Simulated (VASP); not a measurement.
## A VASP 6.6.1 single-point calculation on Mg2Sn

INCAR

```
LCHARG = .FALSE.
NELECT = 17.5
LREAL = .FALSE.
NSW = 0
PREC = Accurate
IBRION = -1
ISMEAR = -1
SIGMA = 0.02
LWAVE = .FALSE.
NELM = 91
GGA = PE
ISIF = 2
EDIFF = 1E-7
LASPH = .TRUE.
ENCUT = 520
NBANDS = 16
```

KPOINTS

```
KPOINTS created by Atomic Simulation Environment
0
Gamma
6 6 6
0 0 0
```

POSCAR

```
Sn Mg
 1.0000000000000000
    -0.0968982723000000    3.3844350682000002    3.3844350682000002
     3.3844350682000002   -0.0968982723000000    3.3844350682000002
     3.3844350682000002    3.3844350682000002   -0.0968982723000000
 Sn  Mg
   1   2
Cartesian
 -0.0000000000000000 -0.0000000000000000 -0.0000000000000000
  1.6824047088464973  1.6824047088464973  1.6824047088464973
  4.9895671552535008  4.9895671552535008  4.9895671552535008
```

The recommended PBE PAW datasets give the neutral cell 18 valence electrons.

Command

```
mpirun -np 1 vasp_std
```

**Question.** How does this run end, and what does it give?

**Answer.** It converged. Results: pressure -7.5 GPa; largest force 0.08 eV/Å.

OSZICAR

```
N       E                     dE             d eps       ncg     rms          rms(c)
DAV:   1     0.896581339747E+02    0.89658E+02   -0.75589E+03  1024   0.104E+03
DAV:   2    -0.168876541311E+01   -0.91347E+02   -0.88872E+02  1104   0.291E+02
DAV:   3    -0.905692385451E+01   -0.73682E+01   -0.73458E+01  1376   0.740E+01
DAV:   4    -0.925261605484E+01   -0.19569E+00   -0.19564E+00  1232   0.128E+01
DAV:   5    -0.926089579494E+01   -0.82797E-02   -0.82797E-02  1488   0.237E+00    0.270E+00
DAV:   6    -0.918575813479E+01    0.75138E-01   -0.67264E-02  1240   0.149E+00    0.152E+00
DAV:   7    -0.914229390271E+01    0.43464E-01   -0.16658E-01  1232   0.216E+00    0.299E-01
DAV:   8    -0.914169551972E+01    0.59838E-03   -0.13856E-02  1256   0.792E-01    0.272E-01
DAV:   9    -0.914234360097E+01   -0.64808E-03   -0.25802E-03  1352   0.541E-01    0.410E-02
DAV:  10    -0.914229287674E+01    0.50724E-04   -0.16645E-04  1288   0.172E-01    0.260E-02
DAV:  11    -0.914224898049E+01    0.43896E-04   -0.13699E-04  1328   0.119E-01    0.201E-02
DAV:  12    -0.914225325081E+01   -0.42703E-05   -0.18763E-05  1104   0.250E-02    0.508E-03
DAV:  13    -0.914225349435E+01   -0.24355E-06   -0.57739E-07  1360   0.419E-03    0.253E-03
DAV:  14    -0.914225362060E+01   -0.12625E-06   -0.17108E-07  1088   0.195E-03    0.221E-04
DAV:  15    -0.914225360516E+01    0.15445E-07   -0.97971E-09   648   0.533E-04
   1 F= -.91422536E+01 E0= -.91411678E+01  d E =-.217170E-02
```

The cell is charged and sits in a uniform background.

On sound settings PBE gives a gap of -0.44 eV on its mesh and a pressure of -0.9 GPa for the intended cell.

The VASP run behind this (3 atoms in its input) took 30 s on one MPI rank of Intel Xeon Platinum 8488C. The host was shared with other jobs.
